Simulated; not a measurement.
Theory: DFT PBE, scalar-relativistic, plane waves, PAW. Several structures of GeSb4Se were relaxed, and the powder pattern of one of them was computed from 10° to 70° in 2θ (λ = 1.5406 Å; lines under 1 % are left out).

Cu Kα1 powder pattern (kinematic, no thermal factors).
```tsv
2θ (°)	relative intensity
19.78	27
22.36	19
28.46	23
34.91	100
36.22	5
40.19	16
40.69	33
41.73	1
45.64	12
46.92	5
49.98	9
55.20	2
55.60	3
58.52	21
58.91	11
59.32	1
62.78	5
63.82	1
66.70	4
69.64	12
```

Question: Which structure gives it?
A.

```
Ge Sb Se
1.0
     0.00000    4.36309    4.36309
     4.36309    0.00000    4.36309
     4.36309    4.36309    0.00000
Ge Sb Se
1 4 1
Cartesian
  0.0000 0.0000 0.0000
  3.2901 3.2901 3.2901
  3.2901 5.4361 5.4361
  5.4361 3.2901 5.4361
  5.4361 5.4361 3.2901
  6.5446 6.5446 6.5446
```

B.

```
Ge Sb Se
1.0
     4.43082    0.00000    0.00000
     0.00000    4.43082    0.00000
     0.00000    0.00000    8.96849
Ge Sb Se
1 4 1
Direct
  0.50000 0.50000 0.50000
  0.50000 0.00000 0.73988
  0.00000 0.50000 0.26012
  0.50000 0.00000 0.26012
  0.00000 0.50000 0.73988
  0.00000 0.00000 0.00000
```

C.

```
Ge Sb Se
1.0
     4.97824   -4.98917    0.00000
     4.97824    4.98917    0.00000
     0.00000    0.00000    3.73148
Ge Sb Se
1 4 1
Cartesian
  0.0000 0.0000 0.0000
  4.9782 -2.9177 1.8657
  4.9782 2.9177 1.8657
  2.7425 0.0000 0.0000
  7.2139 0.0000 0.0000
  4.9782 0.0000 1.8657
```

D.

```
Ge Sb Se
1.0
     6.03647    0.00000    0.00000
    -3.01823    5.22774    0.00000
     0.00000    0.00000    5.47000
Ge Sb Se
1 4 1
Cartesian
  3.0182 1.7426 0.0000
  0.0000 3.4852 0.0000
  0.0000 1.7129 2.7350
  1.5348 4.3713 2.7350
  -1.5348 4.3713 2.7350
  0.0000 0.0000 0.0000
```

Answer: B. Its strongest line, at 2θ = 34.91°, has d = λ/(2 sin θ) = 2.568 Å and is the (1 1 2) reflection of the conventional P4/mmm cell with a = 4.431 Å, c = 8.968 Å. The others have their strongest lines at 34.0° (A); 29.9° (C); 33.9° (D).

The cells needn't be stable.
